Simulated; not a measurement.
**TiS, settings compared**

input.yaml:

```yaml
crystal:
  lattice:
    - [3.397986, 0.0, 0.0]
    - [-1.698993, 2.942746, 0.0]
    - [0.0, 0.0, 5.93933]
  atoms:
    - { symbol: Ti, position: [0.0, 0.0, 0.0] }
    - { symbol: Ti, position: [0.0, 0.0, 0.5] }
    - { symbol: S, position: [0.3333, 0.6667, 0.25] }
    - { symbol: S, position: [0.6666, 0.3333, 0.75] }
  symmetry: { tolerance: 0.0003 }
kpoints:
  mp_grid: { grid: [6, 6, 3], shift: [0, 0, 0] }
magnetization:
  spin_polarized: false
scf:
  occupations: { method: fermi_dirac, width: 0.0666 }
hamiltonian:
  pseudopotentials: { kind: paw }
  xc: r2scan
basis:
  ecutwfc: 500
output:
  forces: true
  stress: true
  eigenvalues: true
```

Run with:

```bash
dft run input.yaml --threads 1 --pin off --max-ram 2560MiB --backend cpu --events-out ev --progress --plain --runs-dir out
```

Origin of the cell: a known structure type with other elements, at an estimated volume, so it need not be a known compound.

Output of this run (shortened):

```
SCF iter   1: F=—  HF=-6826.466702 eV  Δρ=1.24e-2  dr2=9.14e-2  dr2_τ=4.68e-2
SCF iter   2: F=—  HF=-6826.602080 eV  Δρ=4.13e-3  dr2=6.80e-3  dr2_τ=1.20e-3
SCF iter   3: F=—  HF=-6826.603825 eV  Δρ=2.30e-3  dr2=1.71e-3  dr2_τ=1.67e-4
SCF iter   4: F=—  HF=-6826.605043 eV  Δρ=3.85e-4  dr2=8.45e-5  dr2_τ=3.97e-6
SCF iter   5: F=—  HF=-6826.605079 eV  Δρ=1.08e-4  dr2=6.75e-6  dr2_τ=2.49e-7
SCF iter   6: F=—  HF=-6826.605088 eV  Δρ=2.30e-5  dr2=2.36e-7  dr2_τ=5.69e-9
SCF iter   7: F=-6826.605088 eV  HF=-6826.605088 eV  Δρ=6.74e-6  dr2=4.02e-8  dr2_τ=1.02e-9
SCF 1 converged in 7 iterations: F = -6826.605088 eV  dr2 = 4.02e-8
SCF converged after 7 iterations
Free energy (F): -6826.605088 eV
Harris-Foulkes:  -6826.605088 eV  (|F-HF|=1.28e-8)
Internal energy: -6826.556055 eV  (E = F + TS)
E sigma→0 (E₀):  -6826.580572 eV
Entropy (-TS):   -0.049033 eV (-12.258 meV/atom)
Fermi energy:    14.096388 eV
--- Per-component energies (eV) ---
  E_band       = -286.354283
  E_kinetic    = 771.631794
  E_local      = -1881.187275  (includes V_loc(G=0)·N_el)
  E_nonlocal   = 72.668398
  E_hartree    = 779.356895
  E_xc         = -374.787051
  E_vxc        = -461.914678  (∫ρ·V_xc dr)
  E_paw        = -3334.411323  (= ΣΔE_a)
  E_vpaw       = -373.272990  (= ΣTr[D̂ρ^β])
  E_aug_tail   = 0.000181  (compensation charges beyond the density's cutoff)
  E_vtau       = 27.012112  (kinetic-family band-sum trace: ∫τ·v_τ [+ j·A + Jᵃ·Aᵃ] dr)
  E_ewald      = -2859.101226
  E_core_change = -0.726448  (= ΣΔE_core)
  E_smearing   = -0.049033  (= −TS)
  Σ components = -6826.605088   (vs F -6826.605088, Δ=0.00e0)
--- Forces (eV/Å), atoms counted from 1 ---
  atom   1  Ti    -0.000000     0.000000     0.000000
  atom   2  Ti    -0.000000     0.000000     0.000000
  atom   3  S      0.000000    -0.000000     0.000000
  atom   4  S      0.000000     0.000000     0.000000
  max |Σ_I F_I| component: 0.0 eV/Å
--- Stress (GPa, compression-positive) ---
       -0.586725       0.000000       0.000000
        0.000000      -0.586725       0.000000
        0.000000       0.000000       9.826829
  P = ⅓ Tr σ = 2.8845 GPa (28.845 kbar)
```

The same input was run again with these changes:

1. `basis.ecutrho_ratio` default → 4
2. `kpoints.mp_grid.grid` [6, 6, 3] → [9, 9, 4]
3. `scf.initial_density.chi_scale` default → 0.0; `scf.mixing.preconditioner` default → none

```
 run        end  SCF iterations  P (GPa)  max force component (eV/Å)  moment (μB)  ΔE(σ→0) (meV/atom)
base  converged               7     2.88                       0.000            –                   0
   1  converged               7     2.88                       0.000            –                0.00
   2  converged               7     3.08                       0.000            –                7.24
   3  converged               7     2.88                       0.000            –                0.00
```

Energies are compared only where functional, datasets, charge and starting cell are the same.

Caveats of the base run: no moments, though an odd count or open d shells may carry them; the k mesh is coarse if the cell is a metal.

Time of the base run: 6.4 s of wall time on 1 CPU thread(s) of a shared host, from the program's own first density.
